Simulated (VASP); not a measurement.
A run of VASP 6.6.1 is set up as follows.

INCAR

```
  ALGO = Normal
  EDIFF = 1E-6
  ENCUT = 520
  ISIF = 2
  ISMEAR = -1
  LASPH = T
  LCHARG = F
  LMIXTAU = T
  LREAL = F
  LWAVE = F
  METAGGA = LAK
  NELM = 100
  PREC = Accurate
  SIGMA = 0.05
```

KPOINTS

```
k-points
0
Gamma
  9 9 9
```

POSCAR

```
GaF
1.0
    0.0000000000      2.5769602800      2.5769602800
    2.5769602800      0.0000000000      2.5769602800
    2.5769602800      2.5769602800      0.0000000000
Ga F
1 1
Direct
    0.2500000000      0.2500000000      0.2500000000
    0.0000000000      0.0000000000      0.0000000000
```

KPOINTS_OPT

```
path GXWKGLUWLK,UX
10
line-mode
reciprocal
 0.0000000000  0.0000000000  0.0000000000  G
 0.5000000000  0.0000000000  0.5000000000  X

 0.5000000000  0.0000000000  0.5000000000  X
 0.5000000000  0.2500000000  0.7500000000  W

 0.5000000000  0.2500000000  0.7500000000  W
 0.3750000000  0.3750000000  0.7500000000  K

 0.3750000000  0.3750000000  0.7500000000  K
 0.0000000000  0.0000000000  0.0000000000  G

 0.0000000000  0.0000000000  0.0000000000  G
 0.5000000000  0.5000000000  0.5000000000  L

 0.5000000000  0.5000000000  0.5000000000  L
 0.6250000000  0.2500000000  0.6250000000  U

 0.6250000000  0.2500000000  0.6250000000  U
 0.5000000000  0.2500000000  0.7500000000  W

 0.5000000000  0.2500000000  0.7500000000  W
 0.5000000000  0.5000000000  0.5000000000  L

 0.5000000000  0.5000000000  0.5000000000  L
 0.3750000000  0.3750000000  0.7500000000  K

 0.6250000000  0.2500000000  0.6250000000  U
 0.5000000000  0.0000000000  0.5000000000  X
```

Potentials or basis: VASP PAW PBE potentials, release 64 (Ga_d, F).

Launch:

```sh
$ cat potpaw_PBE.64/Ga_d/POTCAR potpaw_PBE.64/F/POTCAR > POTCAR
$ mpirun -np 1 vasp_std > vasp.out
```

Q: What does it give for the band gap along the path?

A: 1.06 eV, direct.

Q: Estimate the pressure.

A: 16.0 GPa.

Q: Estimate the band gap on the k mesh.

A: 1.28 eV, direct.

Levels at the corners of the path, in eV from the valence-band top:
```
point  band 7  band 8  band 9  band 10  band 11  band 12  band 13  band 14
    Γ   -6.04   -6.04   -6.04    -5.42     7.01     7.01     7.01    11.83
    X   -8.08   -6.69   -6.69     0.00     1.06     6.62     6.62     6.94
    X   -8.08   -6.69   -6.69     0.00     1.06     6.62     6.62     6.94
    W   -7.91   -6.93   -6.81    -0.01     2.40     4.38     5.25    10.36
    W   -7.91   -6.93   -6.81    -0.01     2.40     4.38     5.25    10.36
    K   -7.96   -7.03   -6.55    -0.15     2.01     4.33     6.73     8.91
    K   -7.96   -7.03   -6.55    -0.15     2.01     4.33     6.73     8.91
    Γ   -6.04   -6.04   -6.04    -5.42     7.01     7.01     7.01    11.83
    Γ   -6.04   -6.04   -6.04    -5.42     7.01     7.01     7.01    11.83
    L   -8.28   -6.27   -6.27    -1.63     1.88     6.90     6.90    11.33
    L   -8.28   -6.27   -6.27    -1.63     1.88     6.90     6.90    11.33
    U   -7.96   -7.03   -6.55    -0.15     2.01     4.33     6.73     8.91
    U   -7.96   -7.03   -6.55    -0.15     2.01     4.33     6.73     8.91
    W   -7.91   -6.93   -6.81    -0.01     2.40     4.38     5.25    10.36
    W   -7.91   -6.93   -6.81    -0.01     2.40     4.38     5.25    10.36
    L   -8.28   -6.27   -6.27    -1.63     1.88     6.90     6.90    11.33
    L   -8.28   -6.27   -6.27    -1.63     1.88     6.90     6.90    11.33
    K   -7.96   -7.03   -6.55    -0.15     2.01     4.33     6.73     8.91
    U   -7.96   -7.03   -6.55    -0.15     2.01     4.33     6.73     8.91
    X   -8.08   -6.69   -6.69     0.00     1.06     6.62     6.62     6.94
```

Caveat: so large a pressure means that the cell lies far from this level's equilibrium, or that cutoff or potentials fall short; the potentials were made for another functional, which shifts forces and pressure; the mesh misses the band edges, which the band path finds closer together.

Run time: the LAK band structure behind this (2 atoms in its input) needed 75 s on one MPI rank of Intel Xeon 6975P-C (Granite Rapids). The host was shared with other jobs.
